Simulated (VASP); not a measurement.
# MgTe (F-43m) in VASP: further runs

Aim: see how the results for MgTe move with the level of theory and the settings. Levels: PBE, r2SCAN. Tasks: relaxation of cell and atoms.

All numbers are computed with VASP 6.6.1; they aren't measurements. Logs are shortened: lines on timing, memory, paths and dates and some standing lists are left out, and cuts for length are marked.

## 1. The crystal as given

It takes space group F-43m (No. 216, cubic). Conventional cell: a = 6.464 Å, b = 6.464 Å, c = 6.464 Å, α = 90.00°, β = 90.00°, γ = 90.00°. Mg (site symmetry -43m) is surrounded by 4 Te at 2.80 Å. Te (site symmetry -43m) has 4 Mg at 2.80 Å as nearest neighbours.

The cell was built by a generator and needn't be a form met in nature.

## 2. Relaxation of cell and atoms, PBE

File INCAR:

```
ALGO = Normal
EDIFF = 1E-6
EDIFFG = -0.01
ENCUT = 600
GGA = PE
IBRION = 2
ISIF = 3
ISMEAR = 0
LASPH = True
LCHARG = False
LREAL = False
LWAVE = False
NELM = 80
NSW = 90
PREC = Accurate
SIGMA = 0.03
```

File KPOINTS:

```
k-points
0
Gamma
  8 8 8
```

File POSCAR:

```
MgTe
1.0
    0.0000000000      3.2319988200      3.2319988200
    3.2319988200      0.0000000000      3.2319988200
    3.2319988200      3.2319988200      0.0000000000
Mg Te
1 1
Direct
    0.0000000000      0.0000000000      0.0000000000
    0.2500000000      0.2500000000      0.2500000000
```

Potentials or basis: VASP PAW PBE potentials, release 64 (Mg, Te).

On the command line:

```sh
> cat potpaw_PBE.64/Mg/POTCAR potpaw_PBE.64/Te/POTCAR > POTCAR
> mpirun -np 1 vasp_std > vasp.out
```

OUTCAR:

```text
EDIFF = 1E-6
   EDIFFG = -0.01
   ENCUT = 600
   GGA = PE
   IBRION = 2
   ISIF = 3
   ISMEAR = 0
   LASPH = True
   LREAL = False
   NELM = 80
   NSW = 90
   PREC = Accurate

 ion  position               nearest neighbor table
   1  0.000  0.000  0.000-   2 2.80   2 2.80   2 2.80   2 2.80
   2  0.250  0.250  0.250-   1 2.80   1 2.80   1 2.80   1 2.80

  LATTYP: Found a face centered cubic cell.
 ALAT       =     6.4639976400

  Lattice vectors:

 A1 = (   0.0000000000,   3.2319988200,   3.2319988200)
 A2 = (   3.2319988200,   0.0000000000,   3.2319988200)
 A3 = (   3.2319988200,   3.2319988200,   0.0000000000)

Analysis of symmetry for initial positions (statically):
=====================================================================
 Subroutine PRICEL returns:
 Original cell was already a primitive cell.

 Routine SETGRP: Setting up the symmetry group for a
 face centered cubic supercell.

 Subroutine GETGRP returns: Found 24 space group operations
 (whereof 24 operations were pure point group operations)
 out of a pool of 48 trial point group operations.

The static configuration has the point symmetry T_d .

Analysis of symmetry for dynamics (positions and initial velocities):
=====================================================================
 Subroutine PRICEL returns:
 Original cell was already a primitive cell.

 Routine SETGRP: Setting up the symmetry group for a
 face centered cubic supercell.

 Subroutine GETGRP returns: Found 24 space group operations
 (whereof 24 operations were pure point group operations)
 out of a pool of 48 trial point group operations.

The dynamic configuration has the point symmetry T_d .

 Subroutine INISYM returns: Found 24 space group operations
 (whereof 24 operations are pure point group operations),
 and found     1 'primitive' translations

----------------------------------------------------------------------------------------

                                     Primitive cell

  volume of cell :      67.5217

  direct lattice vectors                    reciprocal lattice vectors
     0.000000000  3.231998820  3.231998820    -0.154703027  0.154703027  0.154703027
     3.231998820  0.000000000  3.231998820     0.154703027 -0.154703027  0.154703027
     3.231998820  3.231998820  0.000000000     0.154703027  0.154703027 -0.154703027

  length of vectors
     4.570736565  4.570736565  4.570736565     0.267953502  0.267953502  0.267953502

  position of ions in fractional coordinates (direct lattice)
     0.000000000  0.000000000  0.000000000
     0.250000000  0.250000000  0.250000000

  ion indices of the primitive-cell ions
   primitive index   ion index
                 1           1
                 2           2

----------------------------------------------------------------------------------------

 KPOINTS: k-points

Automatic generation of k-mesh.
 Grid dimensions read from file:
 generate k-points for:    8    8    8

 Generating k-lattice:

  Cartesian coordinates                     Fractional coordinates (reciprocal lattice)
    -0.019337878  0.019337878  0.019337878     0.125000000  0.000000000  0.000000000
     0.019337878 -0.019337878  0.019337878     0.000000000  0.125000000  0.000000000
     0.019337878  0.019337878 -0.019337878     0.000000000  0.000000000  0.125000000

  Length of vectors
     0.033494188  0.033494188  0.033494188

  Shift w.r.t. Gamma in fractional coordinates (k-lattice)
     0.000000000  0.000000000  0.000000000

 Subroutine IBZKPT returns following result:
 ===========================================

 Found     29 irreducible k-points:

 Following reciprocal coordinates:
            Coordinates               Weight
  0.000000  0.000000  0.000000      1.000000
  0.125000  0.000000  0.000000      8.000000
  0.250000  0.000000  0.000000      8.000000
  0.375000  0.000000  0.000000      8.000000
  0.500000  0.000000  0.000000      4.000000
  0.125000  0.125000  0.000000      6.000000
[... 16 lines left out ...]
  0.500000  0.250000  0.125000     48.000000
 -0.375000  0.250000  0.125000     24.000000
 [... further k-points ...]
   k-points           NKPTS =     29   k-points in BZ     NKDIM =     29   number of bands    NBANDS=      8
   number of dos      NEDOS =    301   number of ions     NIONS =      2
   total plane-waves  NPLWV =  64000
   dimension x,y,z NGX =    40 NGY =   40 NGZ =   40
   dimension x,y,z NGXF=    80 NGYF=   80 NGZF=   80
   ions per type =               1   1
   NGX,Y,Z   is equivalent  to a cutoff of  14.55, 14.55, 14.55 a.u.
   NGXF,Y,Z  is equivalent  to a cutoff of  29.10, 29.10, 29.10 a.u.
 SYSTEM =  unknown system
   PREC   = accura    normal or accurate (medium, high low for compatibility)
   ISTART =      0    job   : 0-new  1-cont  2-samecut
   ICHARG =      2    charge: 1-file 2-atom 10-const
   ISPIN  =      1    spin polarized calculation?
   LNONCOLLINEAR =      F non collinear calculations
   LSORBIT =      F    spin-orbit coupling
   LASPH  =      T    aspherical Exc in radial PAW
   ENCUT  =  600.0 eV  44.10 Ry    6.64 a.u.   9.13  9.13  9.13*2*pi/ulx,y,z
   NELM   =     80;   NELMIN=  2; NELMDL= -5     # of ELM steps
   EDIFF  = 0.1E-05   stopping-criterion for ELM
   LREAL  =      F    real-space projection
   EDIFFG = -.1E-01   stopping-criterion for IOM
   NSW    =     90    number of steps for IOM
   IBRION =      2    ionic relax: 0-MD 1-quasi-New 2-CG
   NFREE  =      1    steps in history (QN), initial steepest desc. (CG)
   ISIF   =      3    stress and relaxation
   ISYM   =      2    0-nonsym 1-usesym 2-fastsym
   POTIM  = 0.5000    time-step for ionic-motion
   TEBEG  =    0.0;   TEEND  =   0.0 temperature during run
   PSTRESS=    0.0 pullay stress
   NELECT =       8.0000    total number of electrons
   NUPDOWN=      -1.0000    fix difference up-down
   EMIN   =  10.00;   EMAX   =-10.00  energy-range for DOS
   EFERMI =   0.00;   METHOD = LEGACY
   ISMEAR =     0;   SIGMA  =   0.03  broadening in eV -4-tet -1-fermi 0-gaus
   EFERMI_NEDOS =   21; number of points for ismear=-14 and -15
   IALGO  =     38    algorithm
   IMIX   =      4    mixing-type and parameters
     AMIX     =   0.40;   BMIX     =  1.00
     AMIX_MAG =   1.60;   BMIX_MAG =  1.00
  volume/ion in A,a.u.               =      33.76       227.83
  Fermi-wavevector in a.u.,A,eV,Ry     =   0.804063  1.519460  8.796411  0.646518
  Thomas-Fermi vector in A             =   1.912049
   LORBIT       =      0    0 simple, 1 ext, 2 COOP (PROOUT), +10 PAW based schemes
   GGA     = PE    functional components
   LHFCALC =     F    Hartree Fock is set to
   AEXX    =    0.0000 exact exchange contribution
   IVDW    =     0    specifies the selected vdW correction
   LEPSILON=     F    determine dielectric tensor
   LRPA    =     F    only Hartree local field effects (RPA)
 conjugate gradient relaxation of ions
 non-spin polarized calculation
 Gauss-broadening in eV      SIGMA  =   0.03
  energy-cutoff  :      600.00
  volume of cell :       67.52
 maximum number of plane-waves:      2272
 NGX is ok and might be reduce to    40
   NGX = 19   NGY = 19   NGZ = 19

--------------------------------------- Ionic step        1  -------------------------------------------

 number of electron       8.0000000 magnetization

 Free energy of the ion-electron system (eV)
  ---------------------------------------------------
  ext. energy  EPLUGINS =         0.00000000
  ---------------------------------------------------
  free energy    TOTEN  =        -6.40096311 eV

  energy without entropy =       -6.40096311  energy(sigma->0) =       -6.40096311

------------------------ aborting loop because EDIFF is reached ----------------------------------------

  FORCE on cell =-STRESS in cart. coord.  units (eV):
  Direction    XX          YY          ZZ          XY          YZ          ZX
  --------------------------------------------------------------------------------------
  -------------------------------------------------------------------------------------
  Total        0.3040894      0.3040894      0.3040894     -0.0000000      0.0000000      0.0000000
  in kB        7.2155309      7.2155309      7.2155309     -0.0000000      0.0000000      0.0000000
  external PRESSURE =       7.2155309 kB  Pullay stress =       0.0000000 kB
[... 57 lines left out ...]
  energy  without entropy=       -6.4039824450  energy(sigma->0) =       -6.40398244

--------------------------------------- Ionic step        3  -------------------------------------------

 number of electron       7.9999999 magnetization

 Free energy of the ion-electron system (eV)
  ---------------------------------------------------
  ext. energy  EPLUGINS =         0.00000000
  ---------------------------------------------------
  free energy    TOTEN  =        -6.40400422 eV

  energy without entropy =       -6.40400422  energy(sigma->0) =       -6.40400422

 E-fermi :   1.8580     XC(G=0):  -7.7658

 val. band max:        1.7276162431   @ k =   0.0000   0.0000   0.0000
 cond. band min:       4.0485651151   @ k =   0.0000   0.0000   0.0000
 fundamental gap:      2.3209488721
 Fermi energy:         1.8579767102

 k-point     1 :       0.0000    0.0000    0.0000
  band No.  band energies     occupation
      1      -8.3813      2.00000
      2       1.7276      2.00000
      3       1.7276      2.00000
      4       1.7276      2.00000
      5       4.0486      0.00000
      6       7.1466      0.00000
      7       7.1466      0.00000
      8       7.1466      0.00000
[... 243 lines left out ...]
 k-point    24 :      -0.3750    0.2500    0.1250
  band No.  band energies     occupation
      1      -7.7279      2.00000
      2      -1.1516      2.00000
      3       0.3076      2.00000
      4       0.9777      2.00000
      5       5.9933      0.00000
      6       6.5883      0.00000
      7       8.3348      0.00000
      8       8.8809      0.00000

 [... further k-points ...]

------------------------ aborting loop because EDIFF is reached ----------------------------------------

  FORCE on cell =-STRESS in cart. coord.  units (eV):
  Direction    XX          YY          ZZ          XY          YZ          ZX
  --------------------------------------------------------------------------------------
  -------------------------------------------------------------------------------------
  Total       -0.0042158     -0.0042158     -0.0042158      0.0000000      0.0000000      0.0000000
  in kB       -0.0980097     -0.0980097     -0.0980097      0.0000000      0.0000000      0.0000000
  external PRESSURE =      -0.0980097 kB  Pullay stress =       0.0000000 kB
[... 17 lines left out ...]
  FREE ENERGIE OF THE ION-ELECTRON SYSTEM (eV)
  ---------------------------------------------------
  free  energy   TOTEN  =        -6.4040042195 eV

  energy  without entropy=       -6.4040042195  energy(sigma->0) =       -6.40400422

 reached required accuracy - stopping structural energy minimisation
```

Wall time 66 s (1 thread of AMD EPYC 7R43 (Zen 3), shared host); peak memory 0.21 GiB.

Results:

```
Free energy                            : -6.4040 eV
Relaxed volume                         : 34.46 Å³/atom
Relaxed cell                           : a = 4.602 Å, b = 4.602 Å, c = 4.602 Å, α = 60.00°, β = 60.00°, γ = 60.00°
Space group after relaxing (to 0.05 Å) : F-43m (No. 216)
Energy gained by relaxing              : 1.5 meV/atom
Ionic steps                            : 3
Pressure after relaxing                : 0.0 GPa
Band gap on the k mesh                 : 2.32 eV, direct
```

Step by step:
```tsv
step	energy change (eV)	largest force (eV/Å)	pressure (GPa)	volume (Å³)
1	0.0000	0.0000	0.72	67.52
2	-0.0030	0.0000	-0.05	69.02
3	-0.0030	0.0000	-0.01	68.92
```

Final structure:
```xyz
2
Lattice="0.0000 3.2541 3.2541 3.2541 0.0000 3.2541 3.2541 3.2541 0.0000" Properties=species:S:1:pos:R:3 pbc="T T T"
Mg    0.0000    0.0000    0.0000
Te    1.6270    1.6270    1.6270
```

Caveat: spin-orbit coupling is left out, which moves the levels of the heavy elements. A hybrid or GW would open this gap; PBE tends to underestimate it.

(Continued in part 2 of 2.)
